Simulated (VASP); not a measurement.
In LaS (rock salt type) the La atom of the primitive cell, with all its periodic images, is moved by 0.06 Å along [111].

```
CELL_PARAMETERS angstrom
0.00000 2.94000 2.94000
2.94000 0.00000 2.94000
2.94000 2.94000 0.00000
ATOMIC_POSITIONS crystal
La 0.00589 0.00589 0.00589
S 0.50000 0.50000 0.50000
```

Theory: VASP, HSE06, plane waves, standard recommended PAW potentials.

Cutoff 336 eV; orbitals from an earlier step on the same cell; potentials La S; PREC = Accurate; HFSCREEN = 0.208; HFRCUT = 0; PRECFOCK = Normal; k-mesh 4×4×4 Γ-centred; Fermi–Dirac smearing of 0.1 eV; no spin polarisation; no spin–orbit coupling.

(1) What force results?

## Answers

(1) The force on it along the displacement is -0.3786 eV/Å, a force constant of 6.31 eV/Å².

```
atom  Fx (eV/Å)  Fy (eV/Å)  Fz (eV/Å)
 La1    -0.2186    -0.2186    -0.2186
  S2     0.2186     0.2186     0.2186
```

The k-mesh is coarse, so these values belong to this mesh and can lie far from the converged ones. Potentials made with PBE were used with another functional.

The VASP run behind this (2 atoms in its input) took 7.2 min on one MPI rank (processor not recorded). Launch command: `vasp_std`. The host was shared with other jobs, which can slow a run.
